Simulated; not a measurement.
Level of theory: DFT PBE, scalar-relativistic, plane waves, PAW. Cutoff 420 eV, Γ-centred meshes of about 0.25 Å⁻¹ or finer for metals and 0.3 Å⁻¹ for insulators (2π included), Gaussian smearing. No spin polarisation.

Temperature and zero-point effects are left out.

Two relaxed structures of NaGa4:

A.

```xyz
10
Lattice="6.6127 0.0000 0.0000 -3.3063 5.7267 0.0000 0.0000 0.0000 5.8040" Properties=species:S:1:pos:R:3 pbc="T T T"
Na    0.0000    3.8178    4.3530
Na    3.3063    1.9089    1.4510
Ga    0.0000    2.2631    1.4510
Ga    1.3464    4.5952    1.4510
Ga   -1.3464    4.5952    1.4510
Ga    3.3063    3.4636    4.3530
Ga    1.9599    1.1315    4.3530
Ga    4.6528    1.1315    4.3530
Ga    0.0000    0.0000    0.0000
Ga    0.0000    0.0000    2.9020
```

B.

```xyz
5
Lattice="4.4134 0.0000 0.0000 -2.2067 3.8221 0.0000 0.0000 0.0000 6.8726" Properties=species:S:1:pos:R:3 pbc="T T T"
Na    0.0000    0.0000    0.0000
Ga    0.0000    2.5481    4.7974
Ga    2.2067    1.2740    4.7974
Ga    2.2067    1.2740    2.0751
Ga    0.0000    2.5481    2.0751
```

Question: Which would you expect to be lower, and how large is the difference?

Answer: B is lower, by 42 meV/atom. A has space group P6_3/mmc (No. 194), 22.0 Å³/atom and no gap on its mesh; B has space group P6/mmm (No. 191), 23.2 Å³/atom and no gap. Counting all near atoms (those within 1.25 times the shortest distance at each site; a plus sign parts nearer from farther groups; a slash parts the counts of unlike sites), A has Na 12+6, Ga 4+4/8 and B has Na 12, Ga 4. The lower one is the more open, so pressure narrows the difference. Both come from trial cells of a structure search, whose lowest cell (I4/mmm, 20.7 Å³/atom) lies 112 meV/atom below the lower of the two. The part of the Crystallography Open Database at hand lists NaGa4 in space group No. 139, which no cell shown has.

Cells relaxed within their symmetry can be saddle points. Some types were kept out of the candidates beforehand, so the set may lack a known form.

Time and hardware: 3 of the runs behind this (PBE cell relaxation; inputs of 5 to 10 atoms) needed 91 s to 5.1 min of wall time each, on one thread of Intel Xeon at 2.7 GHz. Launch command: `dft run input.yaml --threads 1 --pin off --max-ram 2560MiB --backend cpu --events-out ev --progress --plain --runs-dir out`. The hosts were shared, so the times are rough. The program was a development build.
